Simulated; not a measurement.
An input:

```yaml
crystal:
  lattice:
    - [5.234351724, 0.0, 0.0]
    - [0.0, 5.234351724, 0.0]
    - [0.0, 0.0, 5.234351724]
  atoms:
    - { symbol: Ti, position: [1.0, 0.0, 0.0] }
    - { symbol: Ti, position: [0.5, 0.5, 0.5] }
    - { symbol: Ti, position: [0.25, 1.0, 0.5] }
    - { symbol: Ti, position: [0.75, 1.0, 0.5] }
    - { symbol: Ti, position: [0.5, 0.25, 0.0] }
    - { symbol: Ti, position: [0.5, 0.75, 0.0] }
    - { symbol: Ti, position: [0.0, 0.5, 0.25] }
    - { symbol: Ti, position: [0.0, 0.5, 0.75] }
hamiltonian:
  xc: blyp
  pseudopotentials:
    kind: paw
    paw:
      Ti: "pseudopotentials/Ti.paw"
basis:
  ecutwfc: 420
  fft_grid_basis: typed
kpoints:
  mp_grid: { grid: [7, 7, 7], shift: [0, 0, 0] }
magnetization:
  spin_polarized: false
scf:
  occupations: { method: fermi_dirac, width: 0.1 }
```

Output

```
Engine: dft, aarch64-unknown-linux-gnu
Pseudopotentials: kind: paw
Pseudopotential: Ti, paw, valence charge 12, recommended cutoff 420 eV (normal) 
Functional definition: BLYP
  parameter beta = 0.0042
  parameter a = 0.04918
  parameter b = 0.132
  parameter c = 0.2533
  parameter d = 0.349
  exchange = b88_x(beta = beta)
  correlation = lyp_c(a = a, b = b, c = c, d = d)
Crystal: 8 atoms, lattice volume = 143.413 Å³
Basis set: ecut = 420 eV, 2801 PW (Γ), exchange–correlation on 72×72×72 points (8 copies of the dense FFT grid, shifted against one another)
Bands: 58, of which v1, the nominal top of the filled ones, is band 48 counted from 1 (47 counted from 0)
Symmetry: 48 space group operations
Space group: Pm-3n (ITA 223), of the structure as read, at distance tolerance 5.2e-5 Å
k-points: 20 of 343
Non-local potential: Ti, projectors of the file, l = 0: 3, l = 1: 2, l = 2: 3, l = 3: 1
PAW form: soft (Blöchl's): semilocal exchange-correlation on the pseudo side does not see the compensation charge
PAW frozen core: Ti, regenerated for the run's functional, and the local potential with it (the file was generated under x = pbe(κ = 0.804, μ = 0.2195149727645171), c = pbe(β = 0.06672455060314922))
PAW one-centre angular grid: Ti, 590 points (default); XC on 64 Gauss nodes
Initial density: superposition of atomic densities (neutral atoms: chi_scale 0, normalization atom), corrected by the library's trained network
Initial wavefunctions: pseudopotential atomic-orbital guess
Functional: x = b88, c = lyp
SCF iter   1: F=—  HF=-20046.264213 eV  |F-HF|=—  |Δ(HF+E_count)|=         —  Δρ=2.42e-2  dr2=1.35e0  ethr=1.77e-3  ⟨swp⟩=5.6  Hψ=4585  notcnv=0
SCF iter   2: F=—  HF=-20046.116042 eV  |F-HF|=—  |Δ(HF+E_count)|=   1.48e-1  Δρ=8.25e-3  dr2=1.55e-1  ethr=1.41e-3  ⟨swp⟩=2.2  Hψ=1604  notcnv=0
SCF iter   3: F=—  HF=-20046.096535 eV  |F-HF|=—  |Δ(HF+E_count)|=   1.95e-2  Δρ=2.45e-3  dr2=9.73e-3  ethr=1.61e-4  ⟨swp⟩=2.0  Hψ=1442  notcnv=0
SCF iter   4: F=—  HF=-20046.097362 eV  |F-HF|=—  |Δ(HF+E_count)|=   8.26e-4  Δρ=5.60e-4  dr2=4.27e-4  ethr=1.01e-5  ⟨swp⟩=2.0  Hψ=1537  notcnv=0
SCF iter   5: F=—  HF=-20046.097425 eV  |F-HF|=—  |Δ(HF+E_count)|=   6.33e-5  Δρ=9.73e-5  dr2=8.56e-6  ethr=4.44e-7  ⟨swp⟩=2.0  Hψ=1559  notcnv=0
SCF iter   6: F=—  HF=-20046.097785 eV  |F-HF|=—  |Δ(HF+E_count)|=   3.60e-4  Δρ=2.86e-5  dr2=1.21e-6  ethr=8.92e-9  ⟨swp⟩=2.1  Hψ=1675  notcnv=0
SCF iter   7: F=-20046.097785 eV  HF=-20046.097785 eV  |F-HF|=1.37e-8  |Δ(HF+E_count)|=   3.56e-7  Δρ=7.00e-6  dr2=6.35e-8  ethr=1.04e-10  ⟨swp⟩=1.8  Hψ=2798  notcnv=0
SCF 1 converged in 7 iterations: F = -20046.097785 eV  dr2 = 6.35e-8
SCF converged after 7 iterations
Free energy (F): -20046.097785 eV
Harris-Foulkes:  -20046.097785 eV  (|F-HF|=1.37e-8)
Internal energy: -20045.399139 eV  (E = F + TS)
E sigma→0 (E₀):  -20045.748462 eV
Entropy (-TS):   -0.698646 eV (-87.331 meV/atom)
Fermi energy:    13.026326 eV
--- Per-component energies (eV) ---
  E_band       = -1253.548915
  E_kinetic    = 2183.295270
  E_local      = -6721.617378  (includes V_loc(G=0)·N_el)
  E_nonlocal   = 71.587907
  E_hartree    = 2767.044728
  E_xc         = -762.544965
  E_vxc        = -953.750725  (∫ρ·V_xc dr)
  E_paw        = -8450.708591  (= ΣΔE_a)
  E_vpaw       = -1367.148079  (= ΣTr[D̂ρ^β])
  E_aug_tail   = 0.000851  (compensation charges beyond the density's cutoff)
  E_ewald      = -9132.592436
  E_core_change = 0.135473  (= ΣΔE_core)
  E_smearing   = -0.698646  (= −TS)
  E_closure    = -0.000000  (closes the sum)
  Σ components = -20046.097785   (vs F -20046.097785, Δ=0.00e0)
```

Command:

```sh
dft run input.yaml --threads 4 --pin off --max-ram 8192MiB --backend cpu --events-out ev --progress --plain --runs-dir out
```

On 4 threads of Arm Neoverse V1 (shared host) this took about 2.9 s of wall time and 11 s of CPU time, with 0.55 GiB at the peak.
